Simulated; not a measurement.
MgCl2 built on the 3R-MoS2 prototype, relaxed with r2SCAN+rVV10. Space group R3m (No. 160), trigonal; conventional cell a = 3.511 Å, c = 18.606 Å, 22.07 Å³ an atom. Around Mg lie 6 Cl at 2.54 Å; around Cl lie 3 Mg at 2.54 Å.

The axes x, y and z are those of this cell:
```
Mg Cl
1.0
     1.75551    1.01354    6.20208
    -1.75551    1.01354    6.20208
     0.00000   -2.02708    6.20208
Mg Cl
1 2
Direct
  0.00000 0.00000 0.00000
  0.41565 0.41565 0.41565
  0.25101 0.25101 0.25101
```

Unstrained: PBE gives an indirect gap of 4.582 eV, from Γ–S₀ (0.50 of the way from Γ) to Γ; the least direct gap is 4.709 eV at Γ. With r2SCAN the valence top lies at Γ–S₀ (0.50 of the way from Γ) and the conduction bottom at Γ, 5.348 eV higher; the smallest vertical gap, at Γ, is 5.475 eV. The HSE06 gap is indirect, 5.915 eV (Γ–S₀ (0.50 of the way from Γ) to Γ), below the direct gap of 6.042 eV at Γ. Meshes: PBE 8×8×8, r2SCAN 8×8×8, HSE06 6×6×6. Strains are changes of length per length. After each strain the atoms were relaxed again with r2SCAN+rVV10 within the symmetry that the strain leaves, so tilts or polar shifts that break it weren't tested; points keep the names that they have in the unstrained zone. Spin-unpolarised throughout. Whether this structure exists isn't addressed.

(1) Estimate what uniaxial +4.04 % along z, other directions held does to the gap.

Results:

(1) PBE: the gap goes from 4.582 to 4.660 eV (+0.078 eV); the edges go from Γ–S₀ (0.50) → Γ to T → Γ. r2SCAN: the gap goes from 5.348 to 5.432 eV (+0.084 eV); the edges go from Γ–S₀ (0.50) → Γ to T → Γ. HSE06: the gap goes from 5.915 to 5.965 eV (+0.050 eV); the edges go from Γ–S₀ (0.50) → Γ to T → Γ.

Where an edge lies off the special points, it is a point of the mesh or the k point where a search put PBE's edge or least direct gap, reused for the other functionals, whose own edges may lie a little apart.

Wall-clock times with 3 atoms in the input: PBE single point (2 runs), 4 to 12 s each; r2SCAN single point (2 runs), 8.6 to 24 s each; HSE06 single point (2 runs), 3 to 9.9 min each. They ran on 2 to 4 threads (processor not recorded). The times give a sense of scale, and aren't a controlled comparison. The program was a development build.
